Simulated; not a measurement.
# A free layer of Hf2CF2

The task here is to estimate one member of a computed series from the others.

Method: DFT PBE+D3(BJ), scalar-relativistic, plane waves, PAW.

### The system as given

It takes space group P-3m1 (No. 164, trigonal). Conventional cell: a = 3.173 Å, b = 3.173 Å, c = 34.000 Å, α = 90.00°, β = 90.00°, γ = 120.00°. Hf (site symmetry 3m) has 3 C at 2.24 Å and 3 F at 2.32 Å as nearest neighbours. Around C (site symmetry -3m) lie 6 Hf at 2.24 Å. Around F (site symmetry 3m) lie 3 Hf at 2.32 Å.

As a file:

```
Hf C F
1.0
     3.17284    0.00000    0.00000
    -1.58642    2.74776    0.00000
     0.00000    0.00000   34.00000
Hf C F
2 1 2
Direct
  0.33333 0.66667 0.53775
  0.66667 0.33333 0.46225
  0.00000 0.00000 0.50000
  0.00000 0.00000 0.57940
  0.00000 0.00000 0.42060
```

The sheet was relaxed beforehand at this level: -33316.2728 eV a cell, work function 3.99 eV.

Set-up of the first run:

Input file input.yaml:

```yaml
crystal:
  lattice:
    - [3.2362965318, 0.0, 0.0]
    - [-1.6181482659, 2.7477598144, 0.0]
    - [0.0, 0.0, 34.0]
  atoms:
    - { symbol: Hf, position: [0.3333333333, 0.6666666667, 0.5377476832] }
    - { symbol: Hf, position: [0.6666666667, 0.3333333333, 0.4622523168] }
    - { symbol: C, position: [0.0, 0.0, 0.5] }
    - { symbol: F, position: [0.0, 0.0, 0.5793993253] }
    - { symbol: F, position: [0.0, 0.0, 0.4206006747] }
  periodic: [true, true, false]
basis:
  ecutwfc: 420
kpoints:
  mp_grid: { grid: [15, 15, 1] }
  band_path:
    path:
      - [0, 0, 0]
      - [0.5, 0, 0]
      - [0.333333333333, 0.333333333333, 0]
      - [0, 0, 0]
    npoints: 8
hamiltonian:
  xc: pbe
  dispersion: d3bj
scf:
  occupations: { method: gaussian, width: 0.1 }
output:
  forces: true
  stress: true
  eigenvalues: true
relax:
  adjacent_minimum: "off"
  f_tol: 0.01
  max_steps: 40
```

Among the steps run: +2 % Strain along x, y held; -2 % Strain along x, y held; Strain along x, y held: +5 %.

One table of the session follows, with a row left open; its other results are not shown here.

It belongs to the step «The sheet under strain along x, y held». 

```
strain (%)  energy (meV/cell)  thickness (Å)
        -2               25.2          5.434
         0                0.0          5.399
        +2                  ?              ?
        +5              136.1          5.314
```

Q: Estimate the row for strain (%) = +2 from the others.

Worked estimate for «energy (meV/cell)». A straight line through the neighbours (0, 0.0) and (5, 136.1) gives 0.0 + (136.1 − 0.0) × (2 − 0) / (5 − 0) = 54.4; a parabola fitted to 3 rows on both sides gives 20.3.

**Answer.** energy (meV/cell): 24.0; thickness (Å): 5.368. In «energy (meV/cell)» the line misses by +30.4 and the parabola by -3.7.

Caveats from the session: Warnings in the runs' records: vacuum below fermi, stress scf threshold loose, band edges overlap.

Wall-clock times with 5 atoms in the input, where recorded: PBE+D3(BJ) single point (4 runs), 2 to 2.3 min each; PBE+D3(BJ) cell relaxation, 3.2 min; PBE+D3(BJ) relaxation (3 runs), 5.3 to 7.8 min each. They ran on one thread (processor not recorded). This isn't a like-for-like benchmark. The program was a development build.
